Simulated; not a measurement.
Molecular dynamics on a 2×2×2 supercell (16 atoms) of LaP (rocksalt), relaxed with r2SCAN. Forces come from PBEsol: Langevin thermostat and barostat (NPT), 450 K, steps of 3 fs. Spin polarisation is off, nuclei are classical, and the run is far too short for thermal averages.

```yaml
crystal:
  lattice:
    - [0.0, 6.0748882047, 6.0748882047]
    - [6.0748882047, 0.0, 6.0748882047]
    - [6.0748882047, 6.0748882047, 0.0]
  atoms:
    - { symbol: La, position: [0.0, 0.0, 0.0] }
    - { symbol: P, position: [0.25, 0.25, 0.25] }
    - { symbol: La, position: [0.0, 0.0, 0.5] }
    - { symbol: P, position: [0.25, 0.25, 0.75] }
    - { symbol: La, position: [0.0, 0.5, 0.0] }
    - { symbol: P, position: [0.25, 0.75, 0.25] }
    - { symbol: La, position: [0.0, 0.5, 0.5] }
    - { symbol: P, position: [0.25, 0.75, 0.75] }
    - { symbol: La, position: [0.5, 0.0, 0.0] }
    - { symbol: P, position: [0.75, 0.25, 0.25] }
    - { symbol: La, position: [0.5, 0.0, 0.5] }
    - { symbol: P, position: [0.75, 0.25, 0.75] }
    - { symbol: La, position: [0.5, 0.5, 0.0] }
    - { symbol: P, position: [0.75, 0.75, 0.25] }
    - { symbol: La, position: [0.5, 0.5, 0.5] }
    - { symbol: P, position: [0.75, 0.75, 0.75] }
kpoints:
  mp_grid: { grid: [2, 2, 2] }
hamiltonian:
  xc: pbesol
scf:
  occupations: { method: fermi_dirac, width: 0.039 }
md:
  ensemble: npt_langevin
  temperature: 450
  timestep: 3.0
  n_steps: 40
  initial_velocities: maxwell_boltzmann
  seed: 8972
```

Run as `dft run input.yaml --threads 4 --pin off --max-ram 3686MiB --backend cpu --events-out ev --progress --plain --runs-dir out`. It took 3.3 min on 4 threads of Arm Neoverse V1, with other jobs on the host, load about 1.1 per core; peak host memory 1.5 GiB.

```csv
step,t (fs),T (K),free energy F from step 0 (meV/atom),kinetic energy (meV/atom),pressure (GPa),volume (Å³/atom),largest force (eV/Å)
0,0,422,0.0,54.5,-3.09,28.02,0.00
1,3,387,0.3,50.0,-3.08,28.02,0.10
2,6,383,1.1,49.5,-3.01,28.00,0.20
3,9,350,2.5,45.3,-2.91,27.97,0.32
4,12,340,4.0,44.0,-2.75,27.93,0.42
5,15,367,6.1,47.4,-2.55,27.88,0.53
6,18,334,8.6,43.2,-2.36,27.83,0.63
7,21,303,10.9,39.2,-2.11,27.75,0.73
8,24,301,13.1,39.0,-1.80,27.66,0.81
9,27,241,15.3,31.2,-1.49,27.56,0.90
10,30,225,17.3,29.1,-1.15,27.44,0.98
11,33,214,19.5,27.7,-0.79,27.33,1.05
12,36,204,21.5,26.3,-0.44,27.21,1.14
13,39,184,23.1,23.7,-0.11,27.10,1.24
14,42,190,24.6,24.5,0.24,26.99,1.32
15,45,188,25.8,24.3,0.56,26.88,1.39
16,48,235,26.6,30.4,0.88,26.78,1.43
17,51,218,27.3,28.2,1.14,26.68,1.45
18,54,203,27.6,26.2,1.34,26.61,1.45
19,57,204,27.6,26.4,1.52,26.54,1.41
20,60,208,27.9,26.8,1.69,26.48,1.39
21,63,214,28.5,27.6,1.86,26.41,1.40
22,66,220,29.5,28.5,2.03,26.36,1.41
23,69,258,30.7,33.3,2.19,26.31,1.42
24,72,254,32.0,32.8,2.31,26.26,1.41
25,75,228,33.6,29.5,2.41,26.23,1.42
26,78,231,35.1,29.8,2.49,26.20,1.43
27,81,217,36.5,28.1,2.54,26.19,1.45
28,84,227,36.8,29.3,2.55,26.19,1.45
29,87,245,36.2,31.7,2.47,26.21,1.43
30,90,261,35.1,33.7,2.36,26.24,1.40
31,93,269,33.9,34.8,2.25,26.28,1.36
32,96,290,32.3,37.5,2.12,26.31,1.32
33,99,310,30.5,40.1,1.97,26.36,1.27
34,102,331,28.8,42.8,1.79,26.42,1.23
35,105,308,27.1,39.8,1.57,26.49,1.20
36,108,383,25.5,49.4,1.37,26.57,1.14
37,111,386,24.5,49.9,1.13,26.66,1.07
38,114,454,24.1,58.7,0.92,26.74,0.98
39,117,452,24.3,58.4,0.68,26.83,1.00
40,120,416,25.4,53.7,0.45,26.92,1.01
```

The temperature starts at 422 K, is lowest at step 13 (184 K, 39 fs) and ends at 416 K. The atoms start on their lattice sites with kinetic energy alone, so much of it first passes into potential energy.

Positions (Å) and forces (eV/Å) at step 40:
```
cell (Å): 0.000 5.994 5.994; 5.994 0.000 5.994; 5.994 5.994 0.000
La  -0.025  -0.125   0.079     0.462   0.433  -0.515
P    3.068   2.901   2.902    -0.165   0.508   0.157
La   3.046   2.990  -0.078    -0.414  -0.576   0.256
P    5.976   6.085   3.104     0.136  -0.525  -0.348
La   2.968  -0.012   3.047     0.269   0.091  -0.663
P    6.028   2.679   5.959     0.040   0.903   0.034
La   5.959   3.027   3.004     0.390  -0.446   0.227
P    8.991   5.897   5.883     0.050   0.106   0.577
La  -0.045   3.055   2.906     0.265  -0.456   0.141
P    3.023   5.883   5.919     0.045   0.209   0.054
La   3.101   5.900   2.932    -0.732   0.488   0.504
P    6.110   8.913   5.969    -0.436  -0.006   0.111
La   2.968   3.024   5.956     0.563  -0.246   0.100
P    6.026   5.889   8.996    -0.001   0.597   0.024
La   6.067   6.072   6.056    -0.481  -0.604  -0.139
P    8.993   9.069   9.027     0.007  -0.476  -0.523
```
